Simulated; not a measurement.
These are results of DFT PBE, scalar-relativistic, plane waves, PAW, not measurements. The screen uses 420 eV, coarse Γ-centred meshes (up to 0.6 Å⁻¹ on the start cell), Gaussian smearing of 0.2 eV, tolerances of 0.08 eV/Å and 0.8 GPa and 16 steps at most, with the symmetry of each start kept. No spin polarisation. Energies are free energies per atom, good to about 0.1 eV/atom between metallic cells, end volumes are rough, and groups of ends are read at 0.1 Å.

Two unrelaxed guesses for GaSe4:

A.

```xyz
5
Lattice="4.0685 -4.3280 0.0000 4.0685 4.3280 0.0000 0.0000 0.0000 3.6200" Properties=species:S:1:pos:R:3 pbc="T T T"
Ga    0.0000    0.0000    0.0000
Se    2.2756    0.0000    0.0000
Se    4.0685    2.7565    1.8100
Se    4.0685   -2.7565    1.8100
Se    5.8613    0.0000    0.0000
```

B.

```xyz
10
Lattice="6.1000 0.0000 0.0000 0.0000 6.1000 0.0000 0.0000 0.0000 6.7500" Properties=species:S:1:pos:R:3 pbc="T T T"
Ga    0.0000    0.0000    5.0625
Ga    0.0000    0.0000    1.6875
Se    1.9886    0.8723    3.3750
Se    4.1114    5.2277    3.3750
Se    5.2277    1.9886    3.3750
Se    0.8723    4.1114    3.3750
Se    4.1114    0.8723    0.0000
Se    1.9886    5.2277    0.0000
Se    0.8723    1.9886    0.0000
Se    5.2277    4.1114    0.0000
```

Problem. Which is lower as given, and which after relaxing?

Solution. As given, B is lower by 0.50 eV/atom. Relaxed, B is lower by 0.22 eV/atom, so the order holds. A goes from Cmmm at 25.5 Å³/atom to Cmmm at 22.3 Å³/atom and gains 0.41 eV/atom. B goes from P4/mcc at 25.1 Å³/atom to P4/mcc at 23.7 Å³/atom and gains 0.13 eV/atom. The closest pair in A goes from Ga–Se at 2.28 Å to Ga–Se at 2.60 Å. The closest pair in B goes from Se–Se at 2.75 Å to Se–Se at 2.38 Å. At the end: counting Se atoms around Ga (those within 1.25 times the shortest such distance or 1.15 times the sum of covalent radii), A has Ga 6 and B has Ga 8. B holds Se–Se pairs (shortest 2.38 Å); in A the shortest Se–Se distance is 2.99 Å.

Run times: of two of the runs behind this (PBE cell relaxation; inputs of 5 to 10 atoms), the shorter needed 46 s of wall time and the longer 50 s, on one thread of Intel Xeon at 2.7 GHz. Launch command: `dft run input.yaml --threads 1 --pin off --max-ram 2560MiB --backend cpu --events-out ev --progress --plain --runs-dir out`. The hosts were shared with other jobs. The program was a development build.
